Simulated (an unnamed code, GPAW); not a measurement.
**The basis that the transmission of C2 in line between two Ta chains needs**

Wanted: the zero-bias transmission of C2 in line between two Ta chains on a ladder of levels, with run times.

Main program and level: GPAW 26.7.0 and the unnamed code; unnamed-code plane waves; Landauer transmission by layers, zero bias, in the first sound run; inputs show where later runs differ.

### 1. The structure

The cell holds 16 atoms: 14 Ta and 2 C. Cell: a = 9.000 Å, b = 9.000 Å, c = 35.931 Å, α = 90.0°, β = 90.0°, γ = 90.0°. Regions: left lead, 7 atoms (7 Ta); channel, 2 atoms (2 C); right lead, 7 atoms (7 Ta). Vacuum lies along a and b. The structure is stacked along c, and the current runs across the ab planes.

### 2. Plane-wave reference (PBE)

A plane-wave run comes first: its basis does not favour the atoms, so it serves as the reference for the orbital bases.

Input file input.yaml:

```yaml
crystal:
  lattice:
    - [9.0, 0.0, 0.0]
    - [0.0, 9.0, 0.0]
    - [0.0, 0.0, 35.931]
  atoms:
    - { symbol: Ta, position: [0.5, 0.5, 0.0333973449] }
    - { symbol: Ta, position: [0.5, 0.5, 0.1001920347] }
    - { symbol: Ta, position: [0.5, 0.5, 0.1669867246] }
    - { symbol: Ta, position: [0.5, 0.5, 0.2337814144] }
    - { symbol: Ta, position: [0.5, 0.5, 0.3005761042] }
    - { symbol: Ta, position: [0.5, 0.5, 0.367370794] }
    - { symbol: Ta, position: [0.5, 0.5, 0.4341654838] }
    - { symbol: C, position: [0.5, 0.5, 0.4827447051] }
    - { symbol: C, position: [0.5, 0.5, 0.5172552949] }
    - { symbol: Ta, position: [0.5, 0.5, 0.5658345162] }
    - { symbol: Ta, position: [0.5, 0.5, 0.632629206] }
    - { symbol: Ta, position: [0.5, 0.5, 0.6994238958] }
    - { symbol: Ta, position: [0.5, 0.5, 0.7662185856] }
    - { symbol: Ta, position: [0.5, 0.5, 0.8330132754] }
    - { symbol: Ta, position: [0.5, 0.5, 0.8998079653] }
    - { symbol: Ta, position: [0.5, 0.5, 0.9666026551] }
kpoints:
  mp_grid: { grid: [1, 1, 2] }
hamiltonian:
  xc: pbe
scf:
  occupations: { method: fermi_dirac, width: 0.1 }
output:
  transmission:
    leads: [[0, 1]]
    e_range: [-3, 3]
    de: 0.075
    kmesh: [1, 1]
    reduced_basis: true
  write_potential: true
  write_density: true
  volumetric_format: npy
```

Command:

```
> dft run input.yaml --threads 2 --pin off --max-ram 4096MiB --backend cpu --events-out ev --progress --plain --runs-dir out
```

Numbers of over 12 decimals in the logs are rounded to 6 here.

Output:

```text
Engine: dft, aarch64-unknown-linux-gnu
Pseudopotentials: kind: paw
Pseudopotential: Ta, paw, valence charge 13, recommended cutoff 420 eV (normal), Ta.paw
Pseudopotential: C, paw, valence charge 4, recommended cutoff 420 eV (normal), C.paw
Functional definition: PBE
  parameter kappa = 0.804
  parameter beta = 0.066725
  exchange = pbe_x(kappa = kappa, mu = beta*pi^2/3)
  correlation = pbe_c(beta = beta)
Crystal: 16 atoms, lattice volume = 2910.411 Å³
Basis set: ecut = 420 eV, 56813 PW (Γ)
Bands: 114, of which v1, the nominal top of the filled ones, is band 95 counted from 1 (94 counted from 0)
Symmetry: 16 space group operations
Space group: P4/mmm (ITA 123), of the structure as read, at distance tolerance 1.4e-4 Å
k-points: 2
Non-local potential: Ta, projectors of the file, l = 0: 3, l = 1: 2, l = 2: 2, l = 3: 1
Non-local potential: C, projectors of the file, l = 0: 2, l = 1: 2, l = 2: 1
PAW form: soft (Blöchl's): semilocal exchange-correlation on the pseudo side does not see the compensation charge
PAW one-centre angular grid: Ta, 590 points (default); XC on 64 Gauss nodes
PAW one-centre angular grid: C, 110 points (default); XC on 64 Gauss nodes
Initial density: superposition of atomic densities (neutral atoms: chi_scale 0, normalization atom), corrected by the library's trained network
Initial wavefunctions: pseudopotential atomic-orbital guess
Functional: x = pbe(κ = 0.804, μ = 0.219515), c = pbe(β = 0.066725)
SCF iter   1: F=—  HF=-139477.063151 eV  |F-HF|=—  |Δ(HF+E_count)|=         —  Δρ=5.59e-3  dr2=2.50e0  ethr=1.77e-3  ⟨swp⟩=7.5  Hψ=828  notcnv=0
preconditioner: auto → LDOS  [metal: Δε(μ)=0.087 eV  Ē_g=2.279 eV  σ=0.100 eV  W_gap=0.21  n_scr=278 (ndim 8)  ℏωp=6.0 eV  f_vac=0.681  D(μ)=44.87/eV (n_scr^D=246)  β→1.0]
SCF iter   2: F=—  HF=-139477.029235 eV  |F-HF|=—  |Δ(HF+E_count)|=   3.39e-2  Δρ=2.85e-3  dr2=6.10e-1  ethr=1.32e-3  ⟨swp⟩=2.5  Hψ=364  notcnv=0
SCF iter   3: F=—  HF=-139476.976207 eV  |F-HF|=—  |Δ(HF+E_count)|=   5.30e-2  Δρ=1.33e-3  dr2=1.49e-1  ethr=3.21e-4  ⟨swp⟩=2.5  Hψ=391  notcnv=0
SCF iter   4: F=—  HF=-139476.956237 eV  |F-HF|=—  |Δ(HF+E_count)|=   2.00e-2  Δρ=6.06e-4  dr2=3.24e-2  ethr=7.86e-5  ⟨swp⟩=2.5  Hψ=375  notcnv=0
SCF iter   5: F=—  HF=-139476.953111 eV  |F-HF|=—  |Δ(HF+E_count)|=   3.13e-3  Δρ=2.21e-4  dr2=4.63e-3  ethr=1.71e-5  ⟨swp⟩=2.0  Hψ=296  notcnv=0
SCF iter   6: F=—  HF=-139476.953202 eV  |F-HF|=—  |Δ(HF+E_count)|=   9.14e-5  Δρ=6.54e-5  dr2=3.99e-4  ethr=2.44e-6  ⟨swp⟩=2.5  Hψ=323  notcnv=0
SCF iter   7: F=—  HF=-139476.953218 eV  |F-HF|=—  |Δ(HF+E_count)|=   1.60e-5  Δρ=2.15e-5  dr2=3.70e-5  ethr=2.10e-7  ⟨swp⟩=3.0  Hψ=346  notcnv=0
SCF iter   8: F=—  HF=-139476.954338 eV  |F-HF|=—  |Δ(HF+E_count)|=   1.12e-3  Δρ=8.41e-6  dr2=9.33e-6  ethr=1.95e-8  ⟨swp⟩=3.0  Hψ=334  notcnv=0
SCF iter   9: F=—  HF=-139476.954338 eV  |F-HF|=—  |Δ(HF+E_count)|=   8.27e-8  Δρ=2.63e-6  dr2=5.54e-7  ethr=4.91e-9  ⟨swp⟩=3.0  Hψ=346  notcnv=0
SCF iter  10: F=—  HF=-139476.954338 eV  |F-HF|=—  |Δ(HF+E_count)|=   2.64e-8  Δρ=1.65e-6  dr2=2.38e-7  ethr=5.26e-11  ⟨swp⟩=10.0  Hψ=784  notcnv=0
SCF iter  11: F=-139476.954338 eV  HF=-139476.954338 eV  |F-HF|=1.18e-8  |Δ(HF+E_count)|=   1.94e-8  Δρ=6.51e-7  dr2=3.55e-8  ethr=5.26e-11  ⟨swp⟩=1.5  Hψ=654  notcnv=0
SCF 1 converged in 11 iterations: F = -139476.954338 eV  dr2 = 3.55e-8
  greatest PAW one-centre occupation: 0.999 electrons in one spin orbital (limit 2), on the Ta atom at site 11 (counted from 0), in its partial waves of l = 0
transmission: 6 of 60 steps passed
transmission: 12 of 60 steps passed
[...]
transmission: 60 of 60 steps passed
WARN: The input density's exchange-correlation potential varies sharply where the density is thin. Do not read a vacuum level from v_tot or v_xc, or from such a field of the output density. On a cell that repeats whose density bears no net charge and no dipole along the vacuum's axis use v_es (v_loc + v_h of the components); under efield.dipole_correction with no amplitude use v_es + v_field, which holds any external [...]
SCF converged after 11 iterations
the last check of whether an eigenvalue changes by more than its tolerance under the output density was not made (no_room)
Free energy (F): -139476.954338 eV
Harris-Foulkes:  -139476.954338 eV  (|F-HF|=1.18e-8)
Internal energy: -139475.451497 eV  (E = F + TS)
E sigma→0 (E₀):  -139476.202917 eV
Entropy (-TS):   -1.502842 eV (-93.928 meV/atom)
Fermi energy:    -1.972180 eV
--- Per-component energies (eV) ---
  E_band       = -5337.010574
  E_kinetic    = 5277.435839
  E_local      = -39580.903013  (includes V_loc(G=0)·N_el)
  E_nonlocal   = 303.581970
  E_hartree    = 16576.296798
  E_xc         = -3096.534115
  E_vxc        = -2896.519082  (∫ρ·V_xc dr)
  E_paw        = -117755.047298  (= ΣΔE_a)
  E_vpaw       = -1593.182581  (= ΣTr[D̂ρ^β])
  E_aug_tail   = 0.002192  (compensation charges beyond the density's cutoff)
  E_ewald      = -1200.283871
  E_smearing   = -1.502842  (= −TS)
  E_closure    = 0.000000  (closes the sum)
  Σ components = -139476.954338   (vs F -139476.954338, Δ=0.00e0)
--- Band table (eV) ---
  k-point 0: bands = [... 91 lower, -2.1148, -2.0737, -2.0737, -2.0603, -2.0486, -1.9334, -1.9225, -1.8841, ... 15 higher]
  k-point 1: bands = [... 91 lower, -2.1389, -2.0562, -2.0447, -1.9626, -1.9397, -1.9285, -1.7776, -1.7677, ... 15 higher]
--- Transmission ---
  basis      : 717 plane waves across, 60 finite elements along
  points     : 1, standing for a mesh of 1 x 1
  energies   : 81 from -3.000000 to 3.000000 eV about the Fermi level, 0.075000 eV apart; the leads are filled to 0.000000 eV, and channels, transmission and decay are at -0.000000 eV
  crystal 0  : Ta1, at the sites [0, 1], period 2.4000 Å, over 33.60 Å; its Hamiltonian steps by up to 7.4 meV
    offset         : up to 0.0000 Å between an atom of the period and one for which it stands
    channels       : 6.000000e0 a spin
    conductance    : none, the energies end too early or step too widely for 300 K: set another output.transmission.e_range or a lower de, or, where they end at an eighth of basis.ecutwfc, a higher one
  junction   : crystal 0 to crystal 0, 0.70 to 34.23 Å
    transmission   : 2.069237e0 a spin
    conductance    : none, the energies end too early or step too widely for 300 K: set another output.transmission.e_range or a lower de, or, where they end at an eighth of basis.ecutwfc, a higher one
```

Wall time 39 min (2 threads of Arm Neoverse V1, shared host); peak memory 3.3 GiB.

Numbers from this step:

```yaml
free_energy: -139476.9543 eV
smearing_term_ts: 1.503 eV
symmetry_operations: 16
lead_level: 0 eV from the Fermi level
transmission_at_the_fermi_level_one_spin: 2.069
open_channels_of_the_lead_at_the_fermi_level_one_spin: 6
step_of_the_potential_along_the_lead: 7.4 meV
offset_of_the_lead: 0 Å
```

One spin. Table of transmission, zone mean by energy, zero at the Fermi level:

| energy (eV) | transmission, zone mean |
| --- | --- |
| -3.00 | 0.0739 |
| -2.85 | 0.0741 |
| -2.70 | 0.0736 |
| -2.55 | 0.0721 |
| -2.33 | 0.0663 |
| -2.17 | 1.47 |
| -2.02 | 1.86 |
| -1.88 | 1.94 |
| -1.73 | 1.96 |
| -1.57 | 2.00 |
| -1.35 | 2.02 |
| -1.20 | 2.01 |
| -1.05 | 1.99 |
| -0.90 | 1.96 |
| -0.75 | 1.96 |
| -0.60 | 1.97 |
| -0.38 | 2.01 |
| -0.23 | 2.04 |
| -0.07 | 2.06 |
| 0.00 | 2.07 |
| 0.07 | 2.07 |
| 0.23 | 2.08 |
| 0.30 | 2.08 |
| 0.38 | 2.08 |
| 0.60 | 2.07 |
| 0.75 | 2.06 |
| 0.90 | 2.04 |
| 1.05 | 1.99 |
| 1.20 | 1.88 |
| 1.35 | 1.58 |
| 1.57 | 0.0648 |
| 1.73 | 0.0600 |
| 1.88 | 0.0546 |
| 2.02 | 0.0474 |
| 2.17 | 0.0421 |
| 2.33 | 0.0461 |
| 2.55 | 0.0475 |
| 2.70 | 0.0469 |
| 2.85 | 0.0453 |
| 3.00 | 0.0424 |

One spin. Open channels, zone mean against energy, zero at the Fermi level:

energy (eV), open channels, zone mean and a bar from the least value:
```
    -3.00       1.00 
    -2.85       1.00 
    -2.70       1.00 
    -2.55       1.00 
    -2.33       1.00 
    -2.17       3.00 ############
    -2.02       3.00 ############
    -1.88       3.00 ############
    -1.73       3.00 ############
    -1.57       4.00 ##################
    -1.35       4.00 ##################
    -1.20       4.00 ##################
    -1.05       4.00 ##################
    -0.90       4.00 ##################
    -0.75       4.00 ##################
    -0.60       4.00 ##################
    -0.38       4.00 ##################
    -0.23       6.00 ##############################
    -0.07       6.00 ##############################
     0.00       6.00 ##############################
     0.07       6.00 ##############################
     0.23       6.00 ##############################
     0.38       6.00 ##############################
     0.60       6.00 ##############################
     0.75       6.00 ##############################
     0.90       6.00 ##############################
     1.05       6.00 ##############################
     1.20       6.00 ##############################
     1.35       6.00 ##############################
     1.57       4.00 ##################
     1.73       4.00 ##################
     1.88       4.00 ##################
     2.02       4.00 ##################
     2.17       1.00 
     2.33       1.00 
     2.55       1.00 
     2.70       1.00 
     2.85       1.00 
     3.00       1.00
```

Crystal 0, spin -, k parallel (0, 0); distinct values, listed up to 1.5 1/Å. Im kz of the slowest decaying states against energy, zero at the Fermi level:

| energy (eV) | decay 1 (Å⁻¹) | decay 2 (Å⁻¹) | decay 3 (Å⁻¹) | decay 4 (Å⁻¹) |
| --- | --- | --- | --- | --- |
| -3.0000 | 0.338 | 0.542 | 0.958 | 0.962 |
| -2.7750 | 0.279 | 0.489 | 0.921 | 0.925 |
| -2.4750 | 0.168 | 0.408 | 0.869 | 0.873 |
| -2.2500 | 0.339 | 0.827 | 0.831 | 1.13 |
| -2.0250 | 0.257 | 0.782 | 0.787 | 1.10 |
| -1.7250 | 0.0712 | 0.718 | 0.722 | 1.07 |
| -1.5000 | 0.664 | 0.668 | 1.04 | 1.16 |
| -1.2750 | 0.604 | 0.609 | 1.01 | 1.13 |
| -0.9750 | 0.512 | 0.517 | 0.963 | 1.10 |
| -0.7500 | 0.427 | 0.433 | 0.929 | 1.07 |
| -0.5250 | 0.318 | 0.326 | 0.894 | 1.04 |
| -0.2250 | 0.844 | 1.00 | 1.15 | 1.27 |
| 0.0000 | 0.804 | 0.972 | 1.12 | 1.25 |
| 0.2250 | 0.761 | 0.941 | 1.09 | 1.22 |
| 0.5250 | 0.697 | 0.897 | 1.05 | 1.19 |
| 0.7500 | 0.643 | 0.864 | 1.02 | 1.17 |
| 0.9750 | 0.579 | 0.828 | 0.995 | 1.14 |
| 1.2750 | 0.464 | 0.779 | 0.953 | 1.10 |
| 1.5000 | 0.224 | 0.739 | 0.920 | 1.08 |
| 1.7250 | 0.300 | 0.698 | 0.886 | 1.05 |
| 2.0250 | 0.329 | 0.638 | 0.839 | 1.01 |
| 2.2500 | 0.0756 | 0.134 | 0.135 | 0.335 |
| 2.4750 | 0.126 | 0.246 | 0.246 | 0.335 |
| 2.7750 | 0.163 | 0.327 | 0.332 | 0.332 |
| 3.0000 | 0.180 | 0.316 | 0.378 | 0.378 |

Crystal 0, spin -, k parallel (0, 0). Table of Re kz of states that move upwards by energy, zero at the Fermi level:

| energy (eV) | channel 1 (Å⁻¹) | channel 2 (Å⁻¹) | channel 3 (Å⁻¹) | channel 4 (Å⁻¹) | channel 5 (Å⁻¹) | channel 6 (Å⁻¹) |
| --- | --- | --- | --- | --- | --- | --- |
| -3.00 | 0.338 | - | - | - | - | - |
| -2.77 | 0.372 | - | - | - | - | - |
| -2.55 | 0.406 | - | - | - | - | - |
| -2.25 | -1.21 | -1.21 | 0.451 | - | - | - |
| -2.02 | -1.09 | -1.09 | 0.486 | - | - | - |
| -1.80 | -1.01 | -1.01 | 0.521 | - | - | - |
| -1.57 | -0.949 | -0.949 | 0.152 | 0.559 | - | - |
| -1.35 | -0.895 | -0.895 | 0.250 | 0.597 | - | - |
| -1.05 | -0.830 | -0.830 | 0.331 | 0.650 | - | - |
| -0.82 | -0.785 | -0.785 | 0.376 | 0.690 | - | - |
| -0.60 | -0.742 | -0.742 | 0.414 | 0.731 | - | - |
| -0.38 | -0.700 | -0.700 | 0.447 | 0.771 | - | - |
| -0.15 | -0.659 | -0.659 | 0.187 | 0.199 | 0.476 | 0.811 |
| 0.00 | -0.632 | -0.632 | 0.306 | 0.313 | 0.494 | 0.837 |
| 0.15 | -0.604 | -0.604 | 0.392 | 0.397 | 0.511 | 0.863 |
| 0.38 | -0.561 | -0.561 | 0.497 | 0.501 | 0.535 | 0.902 |
| 0.60 | -0.515 | -0.515 | 0.557 | 0.587 | 0.591 | 0.941 |
| 0.82 | -0.464 | -0.464 | 0.579 | 0.670 | 0.673 | 0.980 |
| 1.05 | -0.403 | -0.403 | 0.600 | 0.749 | 0.751 | 1.02 |
| 1.35 | -0.266 | -0.266 | 0.627 | 0.852 | 0.854 | 1.07 |
| 1.57 | 0.647 | 0.933 | 0.935 | 1.12 | - | - |
| 1.80 | 0.666 | 1.02 | 1.02 | 1.17 | - | - |
| 2.02 | 0.685 | 1.14 | 1.14 | 1.23 | - | - |
| 2.25 | 0.704 | - | - | - | - | - |
| 2.55 | 0.730 | - | - | - | - | - |
| 2.77 | 0.749 | - | - | - | - | - |
| 3.00 | 0.769 | - | - | - | - | - |

The electrostatic potential energy of an electron (with the applied field's), less the Fermi level, planar mean oscillates, so the rows of the table below give means over windows of 2.37 Å about each position, cut where the curve ends. Its first 14 maxima inside the range that stand out by 2 % of the span (Å: eV): 2.4: 3.61, 4.7: 3.62, 7.2: 3.62, 9.6: 3.63, 12.0: 3.64, 14.3: 3.65, 16.7: 3.70, 18.0: 3.93, 19.2: 3.70, 21.6: 3.65, 24.0: 3.64, 26.3: 3.63, 28.7: 3.62, 31.2: 3.62. Its first 14 minima: 1.2: 1.57, 3.5: 1.59, 6.1: 1.58, 8.4: 1.57, 10.8: 1.61, 13.2: 1.58, 15.7: 1.60, 17.3: 3.28, 18.6: 3.28, 20.3: 1.60, 22.8: 1.58, 25.1: 1.61, 27.5: 1.57, 29.9: 1.58.

Table of electrostatic potential energy of an electron (with the applied field's), less the Fermi level, planar mean by z; means over each step:

| z (Å) | electrostatic potential energy of an electron (with the applied field's), less the Fermi level, planar mean (eV) |
| --- | --- |
| 1.19 | 2.64 |
| 3.56 | 2.65 |
| 5.93 | 2.64 |
| 8.29 | 2.64 |
| 10.67 | 2.67 |
| 13.04 | 2.66 |
| 15.41 | 2.68 |
| 17.77 | 3.55 |
| 20.14 | 2.68 |
| 22.52 | 2.66 |
| 24.89 | 2.67 |
| 27.25 | 2.65 |
| 29.62 | 2.64 |
| 32.00 | 2.66 |
| 34.37 | 2.65 |

The valence density, planar mean oscillates, so the rows of the table below give means over windows of 2.37 Å about each position, cut where the curve ends. Its first 14 maxima inside the range that stand out by 2 % of the span (Å: e/Å³): 1.2: 0.111, 3.5: 0.111, 6.1: 0.110, 8.4: 0.110, 10.8: 0.111, 13.2: 0.110, 15.7: 0.110, 17.2: 0.0438, 18.8: 0.0438, 20.3: 0.110, 22.8: 0.110, 25.1: 0.111, 27.5: 0.110, 29.9: 0.110. Its first 14 minima: 2.4: 0.0280, 4.7: 0.0283, 7.2: 0.0283, 9.6: 0.0278, 12.0: 0.0286, 14.3: 0.0275, 16.6: 0.0350, 18.5: 0.0410, 19.4: 0.0350, 21.6: 0.0275, 24.0: 0.0286, 26.3: 0.0278, 28.7: 0.0283, 31.2: 0.0283.

The valence density, planar mean by z; means over each step:

| z (Å) | valence density, planar mean (e/Å³) |
| --- | --- |
| 1.19 | 0.0673 |
| 3.56 | 0.0674 |
| 5.93 | 0.0673 |
| 8.29 | 0.0673 |
| 10.67 | 0.0674 |
| 13.04 | 0.0673 |
| 15.41 | 0.0669 |
| 17.77 | 0.0414 |
| 20.14 | 0.0686 |
| 22.52 | 0.0671 |
| 24.89 | 0.0675 |
| 27.25 | 0.0672 |
| 29.62 | 0.0672 |
| 32.00 | 0.0673 |
| 34.37 | 0.0672 |

T at the Fermi level is 2.07 of 6 open channels a spin, without spin-orbit coupling, which is large for these atoms.

(Part 1 of 3 ends here.)

[Logs are printed without paths, hosts, clocks, repeated set-up lines and the standing remarks that a program may print on its own settings, such as how far it seeks lower states.]

[Hosts, paths, dates, database ids (printed as entryN), source tags and the programs' standing remarks are cut or masked in the printed files.]
